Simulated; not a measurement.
This run works on a generated trial structure, not on a known crystal.

Input and command of a plane-wave DFT calculation:

```yaml
crystal:
  lattice:
    - [1.7531106952, 1.0121589318, 7.3098508912]
    - [-1.7531106952, 1.0121589318, 7.3098508912]
    - [0.0, -2.0243178636, 7.3098508912]
  atoms:
    - { symbol: Si, position: [0.7163687486, 0.7163687486, 0.7163687486] }
    - { symbol: Si, position: [0.8234016891, 0.8234016891, 0.8234016891] }
    - { symbol: P, position: [0.5359979999, 0.5359979999, 0.5359979999] }
    - { symbol: P, position: [0.3369411053, 0.3369411053, 0.3369411053] }
basis:
  ecutwfc: 420
kpoints:
  mp_grid: { grid: [18, 18, 18] }
hamiltonian:
  xc: pbe
  dispersion: d3bj
scf:
  occupations: { method: gaussian, width: 0.1 }
output:
  forces: true
  stress: true
  eigenvalues: true
relax:
  adjacent_minimum: "off"
  f_tol: 0.01
  max_steps: 80
  cell: { stress_tol: 0.05 }
```

```bash
dft run input.yaml --threads 1 --pin off --max-ram 2560MiB --backend cpu --events-out ev --progress --plain --runs-dir out
```

Processor: AMD EPYC (Zen 3), 1 thread, on a host shared with other jobs.

Question: Estimate time, memory and problem size.

Answer: About 14 min, peak memory 0.99 GiB. It solves 13 bands at 580 k points (after reduction by symmetry) with about 1501 plane waves (on the last cell), in 25 SCF iterations over 5 ionic steps.
